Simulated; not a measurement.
Here is a calculation.

Contents of input.yaml:

```yaml
crystal:
  lattice:
    - [3.64616565, 0.0, 0.0]
    - [-1.82308283, 3.15767208, 0.0]
    - [0.0, 0.0, 5.86498322]
  atoms:
    - { symbol: Hg, position: [0.33333333, 0.66666667, 0.0] }
    - { symbol: S, position: [0.66666667, 0.33333333, 0.5] }
hamiltonian:
  xc: lda
  pseudopotentials: { kind: paw_fr }
magnetization:
  noncollinear: true
  spin_orbit: true
kpoints:
  mp_grid: { grid: [6, 6, 4] }
  band_path:
    path:
      - [[0.0, 0.0, 0.0], [0.5, 0.0, 0.0], [0.3333333333, 0.3333333333, 0.0], [0.0, 0.0, 0.0], [0.0, 0.0, 0.5], [0.5, 0.0, 0.5], [0.3333333333, 0.3333333333, 0.5], [0.0, 0.0, 0.5]]
      - [[0.5, 0.0, 0.5], [0.5, 0.0, 0.0]]
      - [[0.3333333333, 0.3333333333, 0.0], [0.3333333333, 0.3333333333, 0.5]]
    npoints: 14
scf:
  occupations: { method: fermi_dirac, width: 0.05 }
  n_extra_bands: 6
output:
  forces: true
  stress: true
  eigenvalues: true
  fatbands: true
```

Potentials or basis: built-in PAW.

Command:

```console
$ dft run input.yaml --threads 2 --pin off --max-ram 5632MiB --backend cpu --events-out ev --progress --plain --runs-dir out
```

(1) Estimate the band gap on the k mesh.

(2) Estimate the pressure.

## Answers

(1) none (metal or under the smearing width).

(2) -9.2 GPa.

Caveat: the PAW data sets come from PBE, with cores solved anew for the run's functional, which leaves a small shift of forces and pressure.

Cost: the LDA band structure with spin-orbit coupling behind this (2 atoms in its input) needed 27 s of wall time on 2 threads of Arm Neoverse V2, with a peak memory of 0.52 GiB. The host was shared, so the time is rough. The program was a development build.
